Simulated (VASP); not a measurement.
# CdTe in VASP: one cell, several levels of theory

Aim: gap, levels, forces and stress of CdTe in the zincblende structure, under +2.0 % biaxial strain in the (111) plane, free along [111] at fixed geometry. Runs: PBE, r2SCAN. The results are then set beside those of the unnamed code for the same cell.

Program: VASP 6.6.1. PAW datasets, plane waves. Spin-unpolarised throughout; all numbers are computed.

## 1. The structure to begin with

The cell comes from an earlier relaxation with r2SCAN in another program, then strained, with the atoms relaxed again.

It is trigonal, R3m (No. 160); conventional cell a = 4.731 Å, c = 11.176 Å, 36.11 Å³ an atom. Around Cd lie 4 Te at 2.85–2.87 Å; around Te lie 4 Cd at 2.85–2.87 Å.

Coordinates:

```xyz
2
Lattice="-0.0796 3.2660 3.2660 3.2660 -0.0796 3.2660 3.2660 3.2660 -0.0796" Properties=species:S:1:pos:R:3 pbc="T T T"
Cd   -0.0151   -0.0151   -0.0151
Te    1.6282    1.6282    1.6282
```

## 2. PBE

Contents of INCAR:

```
ENCUT = 520.000000
SIGMA = 0.020000
EDIFF = 1.00e-07
GGA = PE
PREC = Accurate
IBRION = -1
ISIF = 2
ISMEAR = -1
NBANDS = 16
NELM = 120
NSW = 0
LASPH = .TRUE.
LCHARG = .FALSE.
LWAVE = .FALSE.
LREAL = .FALSE.
```

Contents of KPOINTS:

```
KPOINTS created by Atomic Simulation Environment
0
Gamma
6 6 6
0 0 0
```

Contents of KPOINTS_OPT:

```
special points
6
Reciprocal
0.0000000000 0.0000000000 0.0000000000 1
-0.5000000000 -0.5000000000 0.0000000000 1
-0.3750000000 -0.3750000000 0.2500000000 1
-0.3750000000 0.0000000000 0.3750000000 1
0.0000000000 0.0000000000 0.5000000000 1
-0.5000000000 -0.2500000000 0.2500000000 1
```

Contents of POSCAR:

```
Cd Te
 1.0000000000000000
    -0.0795542853000000    3.2659999331999998    3.2659999331999998
     3.2659999331999998   -0.0795542853000000    3.2659999331999998
     3.2659999331999998    3.2659999331999998   -0.0795542853000000
 Cd  Te
   1   1
Cartesian
 -0.0151044151085499 -0.0151044151085499 -0.0151044151085499
  1.6282158103835500  1.6282158103835500  1.6282158103835500
```

The run uses the recommended PBE PAW datasets (18 valence electrons a neutral cell).

Run with:

```console
$ mpirun -np 1 vasp_std
```

Standard output, without the iteration lines:

```text
POSCAR found type information on POSCAR CdTe
 POSCAR found :  2 types and       2 ions
 LDA part: xc-table for (Slater+PW92), standard interpolation
 POSCAR, INCAR and KPOINTS ok, starting setup
 FFT: planning ... GRIDC
 FFT: planning ... GRID_SOFT
 FFT: planning ... GRID
 WAVECAR not read
 entering main loop
 Start KPOINTS_OPT (optional k-point list driver)
k-point batch [1-6\6]
```

OSZICAR:

```text
N       E                     dE             d eps       ncg     rms          rms(c)
DAV:   1     0.101076286958E+03    0.10108E+03   -0.83647E+03  1032   0.975E+02
DAV:   2    -0.130306191749E+01   -0.10238E+03   -0.97163E+02  1248   0.235E+02
DAV:   3    -0.500146928587E+01   -0.36984E+01   -0.36941E+01  1280   0.463E+01
DAV:   4    -0.503717328439E+01   -0.35704E-01   -0.35703E-01  1568   0.392E+00
DAV:   5    -0.503726416353E+01   -0.90879E-04   -0.90879E-04  1328   0.186E-01    0.496E+00
DAV:   6    -0.481360684649E+01    0.22366E+00   -0.37991E-01  1192   0.701E+00    0.416E+00
DAV:   7    -0.479817576593E+01    0.15431E-01   -0.10325E-01  1216   0.204E+00    0.163E+00
DAV:   8    -0.479915091505E+01   -0.97515E-03   -0.99826E-03  1144   0.111E+00    0.449E-01
DAV:   9    -0.479950844608E+01   -0.35753E-03   -0.98522E-04  1216   0.312E-01    0.966E-02
DAV:  10    -0.479956565539E+01   -0.57209E-04   -0.10998E-04  1296   0.101E-01    0.549E-02
DAV:  11    -0.479960866852E+01   -0.43013E-04   -0.82852E-05  1200   0.536E-02    0.373E-02
DAV:  12    -0.479960771648E+01    0.95204E-06   -0.31775E-06  1280   0.129E-02    0.214E-02
DAV:  13    -0.479960755704E+01    0.15944E-06   -0.78192E-07  1280   0.403E-03    0.113E-02
DAV:  14    -0.479960766660E+01   -0.10956E-06   -0.63242E-07  1216   0.428E-03    0.588E-03
DAV:  15    -0.479960771220E+01   -0.45602E-07   -0.48194E-08  1048   0.184E-03
   1 F= -.47996077E+01 E0= -.47996077E+01  d E =-.180474E-07
       N       E                     dE             ncg
DAV:   1     0.849872799857E+03   -0.24465E+04      192
DAV:   2     0.232824225722E+03   -0.61705E+03      248
DAV:   3     0.211337358601E+03   -0.21487E+02      232
DAV:   4     0.211136634599E+03   -0.20072E+00      312
DAV:   5     0.211134895348E+03   -0.17393E-02      240
DAV:   6     0.211134824598E+03   -0.70749E-04      312
DAV:   7     0.211134821085E+03   -0.35137E-05      184
DAV:   8     0.211134820862E+03   -0.22228E-06      240
DAV:   9     0.211134820848E+03   -0.14592E-07      200
```

The lines after F= are the extra pass for the points of KPOINTS_OPT, at fixed density; their E is not a total energy.

From OUTCAR:

```text
k-points           NKPTS =     32   k-points in BZ     NKDIM =     32   number of bands    NBANDS=     16

   NELECT =      18.0000    total number of electrons

   dimension x,y,z NGX =    36 NGY =   36 NGZ =   36
   dimension x,y,z NGXF=    72 NGYF=   72 NGZF=   72

  energy-cutoff  :      520.00
  volume of cell :       72.22
      direct lattice vectors                 reciprocal lattice vectors
    -0.079554285  3.265999933  3.265999933    -0.147609426  0.151294712  0.151294712
     3.265999933 -0.079554285  3.265999933     0.151294712 -0.147609426  0.151294712
     3.265999933  3.265999933 -0.079554285     0.151294712  0.151294712 -0.147609426

 k-points in reciprocal lattice and weights: KPOINTS created by Atomic Simulation Env
   0.00000000  0.00000000  0.00000000       0.005
   0.16666667  0.00000000  0.00000000       0.028
   0.33333333  0.00000000  0.00000000       0.028
   0.50000000  0.00000000 -0.00000000       0.014
   0.16666667  0.16666667 -0.00000000       0.028
   0.33333333  0.16666667 -0.00000000       0.056
   0.50000000  0.16666667 -0.00000000       0.056
  -0.33333333  0.16666667 -0.00000000       0.056
[... 24 more k-points ...]

 E-fermi :   2.1699

 k-point     1 :       0.0000    0.0000    0.0000
  band No.  band energies     occupation
      1      -9.0182      2.00000
      2      -6.2745      2.00000
      3      -6.2745      2.00000
      4      -6.2709      2.00000
      5      -6.0558      2.00000
      6      -6.0558      2.00000
      7       1.7767      2.00000
      8       1.7767      2.00000
      9       1.9191      1.99999
     10       2.4206      0.00001
     11       6.3694      0.00000
     12       6.3694      0.00000
     13       6.6924      0.00000
     14       9.2217      0.00000
     15      11.0820      0.00000
     16      11.0820      0.00000

 k-point     2 :       0.1667    0.0000    0.0000
  band No.  band energies     occupation
      1      -8.9331      2.00000
      2      -6.2587      2.00000
      3      -6.2573      2.00000
      4      -6.1975      2.00000
      5      -6.0574      2.00000
      6      -6.0557      2.00000
      7       0.1252      2.00000
      8       1.5836      2.00000
      9       1.7209      2.00000
     10       3.5537      0.00000
     11       6.4878      0.00000
     12       6.7012      0.00000
     13       6.9443      0.00000
     14      10.1697      0.00000
     15      10.2111      0.00000
     16      10.4188      0.00000

 k-point     3 :       0.3333    0.0000    0.0000
  band No.  band energies     occupation
      1      -8.7634      2.00000
      2      -6.2322      2.00000
      3      -6.2306      2.00000
      4      -6.0561      2.00000
      5      -6.0512      2.00000
      6      -5.9583      2.00000
      7      -1.5521      2.00000
      8       1.2556      2.00000
      9       1.3858      2.00000
     10       3.7400      0.00000
     11       7.0550      0.00000
     12       7.1282      0.00000
     13       7.9026      0.00000
     14       9.9405      0.00000
     15      10.4517      0.00000
     16      10.8686      0.00000

 k-point     4 :       0.5000    0.0000   -0.0000
  band No.  band energies     occupation
      1      -8.6800      2.00000
      2      -6.2224      2.00000
      3      -6.2192      2.00000
      4      -6.0526      2.00000
      5      -6.0454      2.00000
      6      -5.7624      2.00000
      7      -2.2898      2.00000
      8       1.1118      2.00000
      9       1.2390      2.00000
     10       3.6592      0.00000
     11       7.0628      0.00000
     12       7.1104      0.00000
     13       8.8382      0.00000
     14      10.2487      0.00000
     15      11.6870      0.00000
     16      12.0691      0.00000

 k-point     5 :       0.1667    0.1667   -0.0000
  band No.  band energies     occupation
      1      -8.9028      2.00000
      2      -6.2425      2.00000
      3      -6.2420      2.00000
      4      -6.1940      2.00000
      5      -6.0619      2.00000
      6      -6.0493      2.00000
      7       0.1266      2.00000
      8       1.2263      2.00000
      9       1.3711      2.00000
     10       4.1121      0.00000
     11       5.6280      0.00000
     12       7.2706      0.00000
     13       7.4138      0.00000
     14       9.0400      0.00000
     15      10.8846      0.00000
     16      11.3180      0.00000

[... the tables of k-points 6 to 32 left out ...]

  Total        0.1013794      0.1013794      0.1013794      0.1964485      0.1964485      0.1964485
  in kB        2.2490542      2.2490542      2.2490542      4.3581161      4.3581161      4.3581161
  external PRESSURE =       2.2490542 kB  Pullay stress =       0.0000000 kB

 POSITION                                       TOTAL-FORCE (eV/Angst)
 -----------------------------------------------------------------------------------
      6.43734      6.43734      6.43734        -0.001830     -0.001830     -0.001830
      1.62822      1.62822      1.62822         0.001830      0.001830      0.001830
 -----------------------------------------------------------------------------------
    total drift:                                0.000348      0.000348      0.000348

  FREE ENERGIE OF THE ION-ELECTRON SYSTEM (eV)
  ---------------------------------------------------
  free  energy   TOTEN  =        -4.7996077122 eV

  energy  without entropy=       -4.7996076942  energy(sigma->0) =       -4.79960770
```

Hardware: 1 MPI rank of Intel Xeon Platinum 8488C, shared host.

The levels at the points of KPOINTS_OPT are read from vasprun.xml.

Near the gap, in eV above the top of the last filled band v; c is the band after it:

```
point    v−1      v     c   c+1
    Γ  -0.14   0.00  0.50  4.45
    X  -1.85  -1.66  2.45  2.77
    U  -2.35  -1.55  2.68  4.52
    K  -2.42  -1.38  2.97  4.16
    L  -0.81  -0.68  1.74  5.14
    W  -2.19  -2.03  3.91  4.62
```

Gap with PBE: 0.50 eV, direct (Γ). The pressure is 0.22 GPa; the forces vanish within 0.01 eV/Å.

## 3. Single point with r2SCAN

Contents of INCAR:

```
ENCUT = 520.000000
SIGMA = 0.010000
EDIFF = 1.00e-07
ALGO = Normal
METAGGA = R2SCAN
PREC = Accurate
IBRION = -1
ISIF = 2
ISMEAR = 0
NBANDS = 16
NELM = 120
NSW = 0
LASPH = .TRUE.
LCHARG = .FALSE.
LWAVE = .FALSE.
LREAL = .FALSE.
```

KPOINTS is that of step 2.

KPOINTS_OPT is that of step 2.

POSCAR is that of step 2.

Run with:

```console
$ mpirun -np 1 vasp_std
```

Printed to the terminal (iteration lines stand in OSZICAR):

```text
POSCAR found type information on POSCAR CdTe
 POSCAR found :  2 types and       2 ions
 -----------------------------------------------------------------------------
|                                                                             |
|                                                                             |
|     You enforced a specific xc type in the INCAR file but a different       |
|     I HOPE YOU KNOW WHAT YOU ARE DOING!                                     |
|                                                                             |
 -----------------------------------------------------------------------------

 LDA part: xc-table for (None), standard interpolation
 POSCAR, INCAR and KPOINTS ok, starting setup
 FFT: planning ... GRIDC
 FFT: planning ... GRID_SOFT
 FFT: planning ... GRID
 WAVECAR not read
 entering main loop
 Start KPOINTS_OPT (optional k-point list driver)
k-point batch [1-6\6]
```

OSZICAR:

```text
N       E                     dE             d eps       ncg     rms          rms(c)
DAV:   1     0.574840787547E+02    0.57484E+02   -0.84908E+03  1032   0.996E+02
DAV:   2    -0.473949940259E+02   -0.10488E+03   -0.99373E+02  1240   0.239E+02
DAV:   3    -0.511912169858E+02   -0.37962E+01   -0.37918E+01  1256   0.476E+01
DAV:   4    -0.512204970021E+02   -0.29280E-01   -0.29279E-01  1552   0.379E+00
DAV:   5    -0.512206517083E+02   -0.15471E-03   -0.15471E-03  1320   0.209E-01    0.485E+00
DAV:   6    -0.466455341184E+02    0.45751E+01   -0.29096E+00  1056   0.207E+01    0.644E+00
DAV:   7    -0.466143271345E+02    0.31207E-01   -0.11217E-01  1264   0.351E+00    0.428E+00
DAV:   8    -0.466261426148E+02   -0.11815E-01   -0.83009E-02  1232   0.295E+00    0.886E-01
DAV:   9    -0.466300080822E+02   -0.38655E-02   -0.76528E-03  1344   0.672E-01    0.350E-01
DAV:  10    -0.466297704961E+02    0.23759E-03   -0.21232E-03  1216   0.487E-01    0.638E-02
DAV:  11    -0.466297687187E+02    0.17774E-05   -0.11020E-04  1336   0.138E-01    0.441E-02
DAV:  12    -0.466297845836E+02   -0.15865E-04   -0.62663E-05  1280   0.955E-02    0.230E-02
DAV:  13    -0.466297799523E+02    0.46313E-05   -0.13860E-05  1256   0.464E-02    0.773E-03
DAV:  14    -0.466297802025E+02   -0.25016E-06   -0.38775E-07  1256   0.498E-03    0.596E-03
DAV:  15    -0.466297798522E+02    0.35031E-06   -0.15715E-07   904   0.519E-03    0.316E-03
DAV:  16    -0.466297799102E+02   -0.58018E-07   -0.84846E-08   808   0.317E-03
   1 F= -.46629780E+02 E0= -.46629780E+02  d E =-.143244E-23
       N       E                     dE             ncg
DAV:   1     0.798968384734E+03   -0.24974E+04      200
DAV:   2     0.185207825970E+03   -0.61376E+03      240
DAV:   3     0.163717496291E+03   -0.21490E+02      232
DAV:   4     0.163548558201E+03   -0.16894E+00      312
DAV:   5     0.163548241239E+03   -0.31696E-03      256
DAV:   6     0.163548234681E+03   -0.65583E-05      288
DAV:   7     0.163548234603E+03   -0.77411E-07      208
```

Parts of OUTCAR:

```text
k-points           NKPTS =     32   k-points in BZ     NKDIM =     32   number of bands    NBANDS=     16

   NELECT =      18.0000    total number of electrons

   dimension x,y,z NGX =    36 NGY =   36 NGZ =   36
   dimension x,y,z NGXF=    72 NGYF=   72 NGZF=   72

  energy-cutoff  :      520.00
  volume of cell :       72.22
      direct lattice vectors                 reciprocal lattice vectors
    -0.079554285  3.265999933  3.265999933    -0.147609426  0.151294712  0.151294712
     3.265999933 -0.079554285  3.265999933     0.151294712 -0.147609426  0.151294712
     3.265999933  3.265999933 -0.079554285     0.151294712  0.151294712 -0.147609426

 k-points in reciprocal lattice and weights: KPOINTS created by Atomic Simulation Env
   0.00000000  0.00000000  0.00000000       0.005
   0.16666667  0.00000000  0.00000000       0.028
   0.33333333  0.00000000  0.00000000       0.028
   0.50000000  0.00000000 -0.00000000       0.014
   0.16666667  0.16666667 -0.00000000       0.028
   0.33333333  0.16666667 -0.00000000       0.056
   0.50000000  0.16666667 -0.00000000       0.056
  -0.33333333  0.16666667 -0.00000000       0.056
[... 24 more k-points ...]

 E-fermi :   1.7465

 k-point     1 :       0.0000    0.0000    0.0000
  band No.  band energies     occupation
      1      -9.6094      2.00000
      2      -6.8014      2.00000
      3      -6.8014      2.00000
      4      -6.7991      2.00000
      5      -6.5626      2.00000
      6      -6.5626      2.00000
      7       1.5234      2.00000
      8       1.5234      2.00000
      9       1.6799      2.00000
     10       2.6479      0.00000
     11       6.5457      0.00000
     12       6.5457      0.00000
     13       6.8846      0.00000
     14       9.4087      0.00000
     15      11.3064      0.00000
     16      11.3064      0.00000

 k-point     2 :       0.1667    0.0000    0.0000
  band No.  band energies     occupation
      1      -9.5213      2.00000
      2      -6.7846      2.00000
      3      -6.7844      2.00000
      4      -6.7177      2.00000
      5      -6.5640      2.00000
      6      -6.5624      2.00000
      7      -0.0662      2.00000
      8       1.3283      2.00000
      9       1.4711      2.00000
     10       3.7187      0.00000
     11       6.6323      0.00000
     12       6.8871      0.00000
     13       7.1417      0.00000
     14      10.3860      0.00000
     15      10.3997      0.00000
     16      10.6212      0.00000

 k-point     3 :       0.3333    0.0000    0.0000
  band No.  band energies     occupation
      1      -9.3461      2.00000
      2      -6.7573      2.00000
      3      -6.7543      2.00000
      4      -6.5626      2.00000
      5      -6.5579      2.00000
      6      -6.4592      2.00000
      7      -1.8239      2.00000
      8       0.9937      2.00000
      9       1.1287      2.00000
     10       3.9075      0.00000
     11       7.2287      0.00000
     12       7.3010      0.00000
     13       8.0692      0.00000
     14      10.1041      0.00000
     15      10.6758      0.00000
     16      11.1142      0.00000

 k-point     4 :       0.5000    0.0000   -0.0000
  band No.  band energies     occupation
      1      -9.2605      2.00000
      2      -6.7463      2.00000
      3      -6.7417      2.00000
      4      -6.5591      2.00000
      5      -6.5522      2.00000
      6      -6.2485      2.00000
      7      -2.6005      2.00000
      8       0.8461      2.00000
      9       0.9777      2.00000
     10       3.8187      0.00000
     11       7.2171      0.00000
     12       7.2653      0.00000
     13       8.9269      0.00000
     14      10.5376      0.00000
     15      12.0002      0.00000
     16      12.3937      0.00000

 k-point     5 :       0.1667    0.1667   -0.0000
  band No.  band energies     occupation
      1      -9.4899      2.00000
      2      -6.7683      2.00000
      3      -6.7668      2.00000
      4      -6.7136      2.00000
      5      -6.5685      2.00000
      6      -6.5557      2.00000
      7      -0.0412      2.00000
      8       0.9652      2.00000
      9       1.1150      2.00000
     10       4.2542      0.00000
     11       5.7494      0.00000
     12       7.4775      0.00000
     13       7.6278      0.00000
     14       9.1768      0.00000
     15      11.1431      0.00000
     16      11.5542      0.00000

[... the tables of k-points 6 to 32 left out ...]

  Total       -0.3758408     -0.3758408     -0.3758408      0.2097349      0.2097349      0.2097349
  in kB       -8.3378484     -8.3378484     -8.3378484      4.6528676      4.6528676      4.6528676
  external PRESSURE =      -8.3378484 kB  Pullay stress =       0.0000000 kB

 POSITION                                       TOTAL-FORCE (eV/Angst)
 -----------------------------------------------------------------------------------
      6.43734      6.43734      6.43734         0.000139      0.000139      0.000139
      1.62822      1.62822      1.62822        -0.000139     -0.000139     -0.000139
 -----------------------------------------------------------------------------------
    total drift:                                0.000495      0.000495      0.000495

  FREE ENERGIE OF THE ION-ELECTRON SYSTEM (eV)
  ---------------------------------------------------
  free  energy   TOTEN  =       -46.6297799102 eV

  energy  without entropy=      -46.6297799102  energy(sigma->0) =      -46.62977991
```

Hardware: 1 MPI rank of Intel Xeon Platinum 8488C, shared host.

The levels at the points of KPOINTS_OPT are read from vasprun.xml.

Levels at the named points, in eV from the top of band v (v: the last filled band by count, c: the next):

```
point    v−1      v     c   c+1
    Γ  -0.16   0.00  0.97  4.87
    X  -1.91  -1.71  2.72  3.06
    U  -2.42  -1.60  2.99  4.86
    K  -2.49  -1.42  3.29  4.49
    L  -0.83  -0.70  2.14  5.54
    W  -2.26  -2.09  4.30  4.87
```

The r2SCAN gap is 0.97 eV, direct at Γ. Pressure: -0.83 GPa; the forces vanish within 0.01 eV/Å.

## 4. What came out

```
 level  gap (eV)  pressure (GPa)  unnamed: gap (eV)  unnamed: pressure (GPa)
   PBE      0.50            0.22              0.50                    0.12
r2SCAN      0.97           -0.83              0.98                   -0.92
```

In words: The gap spans 0.50 eV (PBE) to 0.97 eV (r2SCAN). Spin-orbit coupling is left out, though the cell holds Te (Z = 52); in an element this heavy it can shift bands and gaps by tenths of an eV. The pressure is highest with PBE (0.2 GPa) and lowest with r2SCAN (-0.8 GPa), which orders the cells that they would relax to. The two programs agree on the gap within 0.02 eV, far less than the spread between functionals. Datasets and cutoffs are each program's own. VASP's cell holds 18 valence electrons and the unnamed code's 36.

Wall time of the runs with 2 atoms in the input: PBE single point, 49 s; r2SCAN single point, 2.3 min. They ran on one MPI rank of Intel Xeon Platinum 8488C. Each time covers all that its run computed. The machines were shared with other jobs, which can slow a run.
